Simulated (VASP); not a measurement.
# SiH10C3O6 in VASP: a series of runs, part 3 of 3

VASP 6.6.1.

## 5. Single point, PBEsol

INCAR reads:

```
SYSTEM = SiH10C3O6
PREC     = Accurate       ! precision mode
ENCUT    = 520            ! plane-wave cutoff, eV
EDIFF    = 1E-6           ! SCF threshold, eV
ISMEAR   = -1             ! smearing method
SIGMA    = 0.02           ! smearing width, eV
LREAL    = Auto         
LASPH    = .TRUE.         ! aspherical terms in the spheres
NELM     = 100            ! most SCF steps
ALGO     = Fast           ! electronic algorithm
ISIF     = 2              ! what is computed and relaxed
LWAVE    = .FALSE.        ! write WAVECAR
LCHARG   = .FALSE.        ! write CHGCAR
GGA      = PS             ! functional
NBANDS   = 88             ! bands
```

KPOINTS reads:

```
regular mesh
0
G
  1 1 1
  0 0 0
```

POSCAR reads:

```
SiH10C3O6
1.0
    7.9675770000      0.0000000000      0.0000000000
    0.0000000000      7.9675770000      0.0000000000
    0.0000000000      0.0000000000      7.9675770000
Si H O C
2 20 12 6
Direct
    0.3260464254      0.9982708670      0.3583649082
    0.6452651791      0.1432681479     -0.0459487244
    0.3777308961      1.1631390572      0.4335069495
    0.1965340278      0.9119334523      0.4530235478
    0.2748514385      1.0132817041      0.1814353347
    0.4816771774      0.8664616608      0.3550389284
    0.7635445506      0.2542931182      0.0478815580
    0.5106069260      0.0904289974      0.0626664794
    0.5624671089      0.2404369609     -0.1831924561
    0.7425720517      0.0091997856     -0.1430422323
   -0.0621016904      0.5526523308      0.8201489612
    0.2099760065      0.7185245903      0.6633258769
    0.1296630080      0.0120362815      0.7766853085
    0.2785539443      0.3068687005      0.8941237719
    0.7027732521      0.8229478046      0.2940668160
    1.0091148162      0.9712990537      0.1977514620
    0.4344608154      0.6578160462      0.8981651511
    0.7341504199      0.7592647049      0.6861057006
    0.7610092755      0.1197603738      0.3969337228
    0.9249612523      0.4415646062      0.4431209137
    0.6429307178      0.6056671934      0.0851827350
    0.3436929445      0.5674372523      0.2690278362
    0.0420454048      0.5512842863      0.7471907708
    0.0252523446      0.8409457480      0.7535917130
    0.2202551667      0.0929015182      0.7897758629
    0.0380667799      0.2119715944      0.9648102554
    0.7788942611      0.9246976841      0.2818297206
    0.9617227421      0.7095256186      0.2287019002
    0.4929227543      0.7052959764      0.7743006437
    0.7264567384      0.6121936443      0.8969602678
    0.7648121882      0.2428969309      0.4225751442
    1.0369400886      0.2210835239      0.3832658285
    0.5792476182      0.5890874980      0.1956554672
    0.3509975492      0.6111017189      0.0204955660
    0.0941566050      0.7090612366      0.7189889724
    0.1696375197      0.2159251175      0.8858778522
    0.9297556836      0.8564335180      0.2268067193
    0.6531722254      0.6904985041      0.7792331345
    0.9166651292      0.3037184328      0.4140405546
    0.4213326084      0.5861003916      0.1583291884
```

Potentials or basis: VASP PAW PBE potentials, release 64 (Si, H, O, C).

On the command line:

```
$ cat potpaw_PBE.64/Si/POTCAR potpaw_PBE.64/H/POTCAR potpaw_PBE.64/O/POTCAR potpaw_PBE.64/C/POTCAR > POTCAR
$ mpirun -np 1 vasp_gam > vasp.out
```

OUTCAR:

```text
SYSTEM = SiH10C3O6
   PREC = Accurate
   ENCUT = 520
   EDIFF = 1E-6
   ISMEAR = -1
   LREAL = Auto
   LASPH = .TRUE.
   NELM = 100
   ISIF = 2
   GGA = PS

 ion  position               nearest neighbor table
   1  0.326  0.998  0.358-   4 1.45   5 1.47   3 1.50   6 1.63
   2  0.645  0.143  0.954-   8 1.44   7 1.49   9 1.49  10 1.53
   3  0.378  0.163  0.434-   1 1.50
   4  0.197  0.912  0.453-   1 1.45
   5  0.275  0.013  0.181-   1 1.47
   6  0.482  0.866  0.355-   1 1.63
   7  0.764  0.254  0.048-   2 1.49
[... 362 lines left out ...]
  Total       10.0902858     -0.9124639      2.2399001     -0.1504981      0.8773206     -4.1727792
  in kB       31.9620953     -2.8903303      7.0951309     -0.4767194      2.7790099    -13.2177393
  external PRESSURE =      12.0556320 kB  Pullay stress =       0.0000000 kB

 VOLUME and BASIS-vectors are now :
 -----------------------------------------------------------------------------
  energy-cutoff  :      520.00
  volume of cell :      505.80
      direct lattice vectors                 reciprocal lattice vectors
     7.967577000  0.000000000  0.000000000     0.125508671  0.000000000  0.000000000
     0.000000000  7.967577000  0.000000000     0.000000000  0.125508671  0.000000000
     0.000000000  0.000000000  7.967577000     0.000000000  0.000000000  0.125508671

 POSITION                                       TOTAL-FORCE (eV/Angst)
 -----------------------------------------------------------------------------------
      2.59780      7.95380      2.85530         1.514573     -0.421239     -0.023366
      5.14120      1.14150      7.60148         1.090807      0.464903     -1.155771
      3.00960      1.29982      3.45400         0.088136     -0.261330     -0.092186
      1.56590      7.26590      3.60950        -0.491442     -0.272309      0.429974
      2.18990      0.10582      1.44560        -0.140791      0.040419     -0.294676
      3.83780      6.90360      2.82880        -1.071387      1.016539      0.114947
[... 32 lines left out ...]
      7.30360      2.41990      3.29890        -0.814534      1.628172      0.624034
      3.35700      4.66980      1.26150        -1.028746      0.395512      0.442653
 -----------------------------------------------------------------------------------
    total drift:                                0.009391      0.012103     -0.013383

  FREE ENERGIE OF THE ION-ELECTRON SYSTEM (eV)
  ---------------------------------------------------
  free  energy   TOTEN  =      -221.9103991165 eV

  energy  without entropy=     -221.9103991165  energy(sigma->0) =     -221.91039912
```

OSZICAR:

```text
N       E                     dE             d eps       ncg     rms          rms(c)
DAV:   1     0.102580312749E+04    0.10258E+04   -0.65392E+04   176   0.129E+03
DAV:   2    -0.118857334601E+03   -0.11447E+04   -0.10909E+04   224   0.304E+02
DAV:   3    -0.233853997163E+03   -0.11500E+03   -0.11402E+03   208   0.105E+02
DAV:   4    -0.236167416853E+03   -0.23134E+01   -0.23064E+01   216   0.164E+01
DAV:   5    -0.236212493146E+03   -0.45076E-01   -0.45055E-01   216   0.216E+00    0.260E+01
RMM:   6    -0.223693165572E+03    0.12519E+02   -0.31443E+01   209   0.167E+01    0.122E+01
RMM:   7    -0.222221716545E+03    0.14714E+01   -0.53950E+00   215   0.652E+00    0.621E+00
RMM:   8    -0.221885895693E+03    0.33582E+00   -0.11913E+00   222   0.318E+00    0.153E+00
RMM:   9    -0.221900982011E+03   -0.15086E-01   -0.24528E-01   226   0.142E+00    0.614E-01
RMM:  10    -0.221907750388E+03   -0.67684E-02   -0.51871E-02   213   0.689E-01    0.251E-01
RMM:  11    -0.221909090591E+03   -0.13402E-02   -0.11833E-02   227   0.314E-01    0.141E-01
RMM:  12    -0.221910417990E+03   -0.13274E-02   -0.55371E-03   219   0.233E-01    0.995E-02
RMM:  13    -0.221910305642E+03    0.11235E-03   -0.17028E-03   221   0.116E-01    0.324E-02
RMM:  14    -0.221910381036E+03   -0.75393E-04   -0.52310E-04   232   0.633E-02    0.192E-02
RMM:  15    -0.221910391991E+03   -0.10956E-04   -0.11764E-04   229   0.293E-02    0.633E-03
RMM:  16    -0.221910396979E+03   -0.49880E-05   -0.27756E-05   236   0.140E-02    0.391E-03
RMM:  17    -0.221910398547E+03   -0.15675E-05   -0.40714E-06   184   0.596E-03    0.221E-03
RMM:  18    -0.221910399116E+03   -0.56959E-06   -0.12930E-06   154   0.364E-03
   1 F= -.22191040E+03 E0= -.22191040E+03  d E =-.568662E-12
```

stdout:

```text
POSCAR found type information on POSCAR SiH O C
 POSCAR found :  4 types and      40 ions
 scaLAPACK will be used
 -----------------------------------------------------------------------------
|                                                                             |
|                                                                             |
|     You enforced a specific xc type in the INCAR file but a different       |
|     I HOPE YOU KNOW WHAT YOU ARE DOING!                                     |
|                                                                             |
 -----------------------------------------------------------------------------

 LDA part: xc-table for (Slater+PW92), standard interpolation
 POSCAR, INCAR and KPOINTS ok, starting setup
 FFT: planning ... GRIDC
 FFT: planning ... GRID_SOFT
 FFT: planning ... GRID
 WAVECAR not read
 entering main loop
```

Run time: 48 s. Hardware: 1 thread of Intel Xeon 6975P-C (Granite Rapids), shared host; peak memory 0.51 GiB.

What came out:

```
Free energy            : -221.9104 eV
Pressure               : 1.2 GPa
Largest force          : 3.315 eV/Å
Band gap on the k mesh : 3.43 eV, direct
```

Forces on the atoms (eV/Å):
```
Si   1.515 -0.421 -0.023
Si   1.091  0.465 -1.156
H    0.088 -0.261 -0.092
H   -0.491 -0.272  0.430
H   -0.141  0.040 -0.295
H   -1.071  1.017  0.115
H   -0.204 -0.089 -0.008
H   -0.646 -0.624  0.595
H   -0.091  0.203 -0.020
H   -0.342  0.173  0.598
H   -0.134  0.200 -0.106
H    2.898 -0.543 -1.515
H   -1.001 -1.357 -0.220
H   -0.842  0.193  0.163
H    0.157  0.980  0.242
H    0.026 -0.887 -0.163
H    0.178 -0.036 -0.779
H   -0.555 -0.416  0.020
H    0.344  0.346 -0.176
H   -0.357 -0.414 -0.145
H    0.645 -0.265 -0.522
H   -0.473 -0.314  0.369
O   -0.055  1.138  0.140
O   -1.473  0.145  0.542
O    1.349  0.661 -0.797
O    0.249  0.768 -0.084
O   -0.214 -1.868 -0.461
O    0.061 -0.584 -0.257
O    0.198  0.433 -0.479
O    0.200  0.256 -0.464
O   -1.801 -0.067  0.307
O    2.726 -1.484 -0.668
O    0.395  0.122 -0.708
O    0.279 -0.274  0.756
C   -1.698 -1.064  1.038
C    0.623 -0.118  0.908
C   -0.048  2.373  0.673
C    0.456 -0.177  1.181
C   -0.815  1.628  0.624
C   -1.029  0.396  0.443
```

Stress tensor (GPa, compression positive):
```
 3.20 -0.05 -1.32
-0.05 -0.29  0.28
-1.32  0.28  0.71
```

Caveat: the standard files for N, O and F lose accuracy on very short bonds; the PAW data sets were made with another functional, which shifts forces and pressure a little.
